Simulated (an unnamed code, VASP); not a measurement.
HgS: VASP beside the unnamed code

INCAR

```
SYSTEM = HgS
  PREC = Accurate
  ENCUT = 520
  EDIFF = 1E-8
  ISMEAR = -1
  SIGMA = 0.05
  LREAL = .False.
  LASPH = .True.
  NELM = 100
  ALGO = Fast
  ISIF = 2
  LWAVE = .False.
  LCHARG = .False.
  GGA = PE
  LEFG = .True.
  NBANDS = 26
```

Contents of KPOINTS:

```
regular mesh
0
Gamma
  12 12 6
  0 0 0
```

Contents of POSCAR:

```
HgS
1.0
    4.2395103051      0.0000000000      0.0000000000
   -2.1197551526      3.6715236238      0.0000000000
    0.0000000000      0.0000000000      6.9167921046
Hg S
2 2
Direct
    0.3333333333      0.6666666667     -0.0002646737
    0.6666666667      0.3333333333      0.4997353263
    0.3333333333      0.6666666667      0.3762646737
    0.6666666667      0.3333333333      0.8762646737
```

Input for the unnamed code:

```yaml
crystal:
  lattice:
    - [4.2395103051, 0.0, 0.0]
    - [-2.1197551526, 3.6715236238, 0.0]
    - [0.0, 0.0, 6.9167921046]
  atoms:
    - { symbol: Hg, position: [0.3333333333, 0.6666666667, -0.0002646737] }
    - { symbol: Hg, position: [0.6666666667, 0.3333333333, 0.4997353263] }
    - { symbol: S, position: [0.3333333333, 0.6666666667, 0.3762646737] }
    - { symbol: S, position: [0.6666666667, 0.3333333333, 0.8762646737] }
kpoints:
  mp_grid: { grid: [12, 12, 6] }
  band_path:
    path:
      - [0.0, 0.0, 0.0]
      - [0.5, 0.0, 0.0]
      - [0.3333333333, 0.3333333333, 0.0]
      - [0.0, 0.0, 0.0]
      - [0.0, 0.0, 0.5]
      - [0.5, 0.0, 0.5]
      - [0.3333333333, 0.3333333333, 0.5]
      - [0.0, 0.0, 0.5]
      - [0.5, 0.0, 0.5]
    npoints: 14
scf:
  occupations: { method: fermi_dirac, width: 0.05 }
hamiltonian:
  xc: pbe
  pseudopotentials: { kind: paw }
output:
  forces: true
  stress: true
  eigenvalues: true
  efg: { contact_densities: true }
  populations: true
  bader: true
  dos: { projected: true, de: 0.2, e_range: [-14, 8] }
  write_density: true
  write_potential: true
  elf: true
  volumetric_format: npy
```

Alike in both runs: task electric field gradients; functional PBE; k mesh 12 × 12 × 6; occupations fermi-dirac, width 0.05 eV; no spin polarisation.

```csv
,VASP,unnamed code
version,VASP 6.6.1,unnamed code
potentials or method,"VASP PAW PBE potentials, release 64 (Hg, S)","PAW with the unnamed code's default frozen-core files, scalar-relativistic"
plane-wave cutoff (eV),520,420
valence electrons in the cell,36,52
```

|  | VASP | unnamed code | unnamed code less VASP |
| --- | --- | --- | --- |
| pressure (GPa) | 0.2 | 0.0 | -0.23 |
| Vzz of the field gradient on the site that differs most (V/Å²) | 11.7 | 8.9 | -2.76 |

The functional is the same, so the differences come from potentials, cutoffs and numerics. The two sets of potentials don't hold the same shells in valence. The unnamed code warned: «gradients_without_spin_orbit».

Spin-orbit coupling is left out, which matters for the levels of Hg.

Cost of the runs:

|  | VASP | unnamed code |
| --- | --- | --- |
| wall time | not given | 74 s |
| run on | 1 core | 1 thread |
| processor | Intel Xeon Platinum 8488C (Sapphire Rapids) | Arm Neoverse V1 |
| launch command | `mpirun -np 1 vasp_std > vasp.out` | `dft run input.yaml --threads 1 --pin off --max-ram 3072MiB --backend cpu --events-out ev --progress --plain --runs-dir out` |

Each run was timed once on a host shared with other jobs, which can slow it. A run may also have computed things that aren't shown. The unnamed code was a development build.
